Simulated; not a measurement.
# LaSe (rocksalt): zero-pressure volume and bulk modulus with r²SCAN + rVV10

One table from this session's results is given with a row withheld; the runs are named, their logs left out.

Method: DFT r²SCAN + rVV10, scalar-relativistic, plane waves, PAW.

3 further runs of the same task are left out: 2 for a known fault of the program, 1 that didn't finish.

## The starting structure

It takes space group Fm-3m (No. 225, cubic). Conventional cell: a = 6.048 Å, b = 6.048 Å, c = 6.048 Å, α = 90.00°, β = 90.00°, γ = 90.00°. La (site symmetry m-3m) has 6 Se at 3.02 Å as nearest neighbours. Around Se (site symmetry m-3m) lie 6 La at 3.02 Å.

Coordinates:

```cif
data_structure
_symmetry_space_group_name_H-M 'P 1'
_symmetry_Int_Tables_number 1
_cell_length_a 4.2766
_cell_length_b 4.2766
_cell_length_c 4.2766
_cell_angle_alpha 60.000
_cell_angle_beta 60.000
_cell_angle_gamma 60.000
_cell_volume 55.31
loop_
_atom_site_label
_atom_site_type_symbol
_atom_site_fract_x
_atom_site_fract_y
_atom_site_fract_z
_atom_site_occupancy
La1 La 0.50000 0.50000 0.50000 1
Se1 Se 0.00000 0.00000 0.00000 1
```

An earlier run on this cell at PBE gave 2.03 GPa at 27.653 Å³/atom (6×6×6 mesh), no gap.

Set-up of the first run:

File input.yaml:

```yaml
crystal:
  lattice:
    - [0.0, 3.0240000793, 3.0240000793]
    - [3.0240000793, 0.0, 3.0240000793]
    - [3.0240000793, 3.0240000793, 0.0]
  atoms:
    - { symbol: La, position: [0.5, 0.5, 0.5] }
    - { symbol: Se, position: [0.0, 0.0, 0.0] }
basis:
  ecutwfc: 500
  ecutrho_ratio: 4
kpoints:
  mp_grid: { grid: [6, 6, 6] }
hamiltonian:
  xc: r2scan
  dispersion: rvv10
scf:
  occupations: { method: gaussian, width: 0.05 }
output:
  forces: true
  stress: true
  eigenvalues: true
```

The run is started by

```sh
$ dft run input.yaml --threads 4 --pin off --max-ram 6144MiB --backend cpu --events-out ev --progress --plain --runs-dir out
```

Steps of the session up to this table: At the given cell; Stepping to 27.869 Å³/atom; Stepping to 28.069 Å³/atom; Volume × 0.98 of the new zero; Volume × 1.02 of the new zero; Volume × 0.96 of the new zero; Volume × 1.04 of the new zero.

One of the session's tables, all rows but one given; the rest of the session is left out.

```
volume (Å³/atom)  energy (meV/atom)  pressure (GPa)
          26.946              11.39            3.39
          27.508                  ?               ?
          28.069               0.00            0.00
          28.630               2.60           -1.44
          29.192               9.95           -2.73
```

**Question.** Estimate the row for volume (Å³/atom) = 27.508.

Worked estimate for «energy (meV/atom)». A straight line through the neighbours (26.946, 11.39) and (28.069, 0.00) gives 11.39 + (0.00 − 11.39) × (27.508 − 26.946) / (28.069 − 26.946) = 5.69; a parabola fitted to 3 rows on both sides gives 2.92.

**Answer.** energy (meV/atom): 2.73; pressure (GPa): 1.60. In «energy (meV/atom)» the line misses by +2.96 and the parabola by +0.19.

volume (Å³/atom), energy (meV/atom) and a bar:
```
    26.95       11.4 ##############################
    27.51        2.7 #######
    28.07        0.0 
    28.63        2.6 #######
    29.19       10.0 ##########################
```

Timing: 8 of the runs behind this (inputs of 2 atoms) took 0.36 to 1.5 s of wall time each (median 1.4 s), on 4 threads of Intel Xeon Platinum 8488C (Sapphire Rapids). Among them: PBE single point, 0.36 s. The hosts were shared with other jobs. The program was a development build.
